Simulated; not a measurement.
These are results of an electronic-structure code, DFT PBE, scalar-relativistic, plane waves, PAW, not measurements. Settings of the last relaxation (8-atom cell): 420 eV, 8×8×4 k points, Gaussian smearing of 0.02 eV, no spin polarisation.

Energies over the elements count from the elements' standard structures at the same level (O₂ as a molecule), with no fitted energy shifts.

Question: Find a candidate tetragonal semiconductor made of Mg, O and Zn, with a gap near 1.2 eV, a formation energy near −1.71 eV/atom and a density near 4.81 g/cm³, in a cell of 8 atoms. Its symmetry should be P-4m2 (No. 115).

Answer: MgZn₃O₄, space group P-4m2 (No. 115). Mg has 4 O at 1.99 Å; around Zn on a site of symmetry 2mm lie 4 O at 2.00 Å; around Zn on a site of symmetry -4m2 lie 4 O at 2.00 Å; O on its first site is surrounded by 2 Mg at 1.99 Å and 2 Zn at 2.00 Å; 1 more site not described.

```
Mg Zn O
1.0
     3.27372    0.00000    0.00000
     0.00000    3.27372    0.00000
     0.00000    0.00000    9.16625
Mg Zn O
1 3 4
Direct
  0.50000 0.50000 0.00000
  0.00000 0.00000 0.75113
  0.00000 0.00000 0.24887
  0.50000 0.50000 0.50000
  0.50000 0.00000 0.87742
  0.00000 0.50000 0.12258
  0.50000 0.00000 0.37457
  0.00000 0.50000 0.62543
```

- Volume per atom: 12.28 Å³
- Density: 4.81 g/cm³
- Energy over the elements: −1.715 eV/atom
- Gap on the 8×8×4 mesh of the 8-atom cell: 1.18 eV

The cell was found from a structure generator's guess, not taken from experiment. The answer needn't be unique; the calculation gave this one.

Kohn–Sham gaps at this level usually fall short of measured ones. A later test with randomly moved atoms came back to the same energy, though modes that don't fit the test's cell weren't probed.

Wall-clock times with 8 atoms in the input, where recorded: PBE single point, 3.4 s; PBE cell relaxation, 67 s. They ran on one thread of Intel Xeon 6975P-C (Granite Rapids). Launch command: `dft run input.yaml --threads 1 --pin off --max-ram 2560MiB --backend cpu --events-out ev --progress --plain --runs-dir out`. The times give a sense of scale, and aren't a controlled comparison. The hosts were shared with other jobs. The program was a development build.
